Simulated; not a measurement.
The elements of this relaxed trial crystal are hidden behind letters.

```
lattice vectors (Å)
   1.3068    0.7545   10.5610
  -1.3068    0.7545   10.5610
   0.0000   -1.5089   10.5610
fractional positions
X 0.1993 0.1993 0.1993
X 0.5978 0.5978 0.5978
X 0.8007 0.8007 0.8007
X 0.4022 0.4022 0.4022
Z 0.0000 0.0000 0.0000
```

Theory: DFT PBE, scalar-relativistic, plane waves, PAW. The final run on the 5-atom cell used 420 eV, a Γ-centred 12×12×12 mesh, 0.10 eV smearing and no spin polarisation.

```
Space group                                 : R-3m (No. 166)
Conventional cell                           : a = 2.614 Å, c = 31.683 Å
Volume per atom                             : 12.49 Å³
Density                                     : 9.44 g/cm³
Formation energy                            : +0.13 eV/atom
Gap on the 12×12×12 mesh of the 5-atom cell : 0 eV (a metal)
```

Energies are uncorrected and count from the elements' standard states at the same level.

Problem. X is a d-block element of period 4 and Z is a d-block element of period 5. Which elements are they?

Solution. X = Cu, Z = Ru, so the formula is Cu4Ru. Density times volume gives a mean mass of 9.44 × 12.49/1.6605 = 71.0 u per atom, and this set has 71.1 u. Among the elements that the hints allow, noble gases aside, only these give it. Cu on its first site is surrounded by 12 Cu at 2.56–2.61 Å; Cu on its second site is surrounded by 9 Cu at 2.56–2.61 Å and 3 Ru at 2.65 Å; Ru has 6 Ru at 2.61 Å and 6 Cu at 2.65 Å.

Symmetry constrained the relaxation, so the result can be a saddle point. Another cell of the same search, in P-3m1, lies 67 meV/atom lower, so this cell isn't the stable form at this level.

Wall-clock times, where recorded: PBE single point (5 atoms), 27 s; PBE cell relaxation (3 runs, 5 to 15 atoms), 33 s to 4.8 min each. They ran on one thread of Arm Neoverse V2. Launch command: `dft run input.yaml --threads 1 --pin off --max-ram 2560MiB --backend cpu --events-out ev --progress --plain --runs-dir out`. The times give a sense of scale, and aren't a controlled comparison. The hosts were shared with other jobs. The program was a development build.
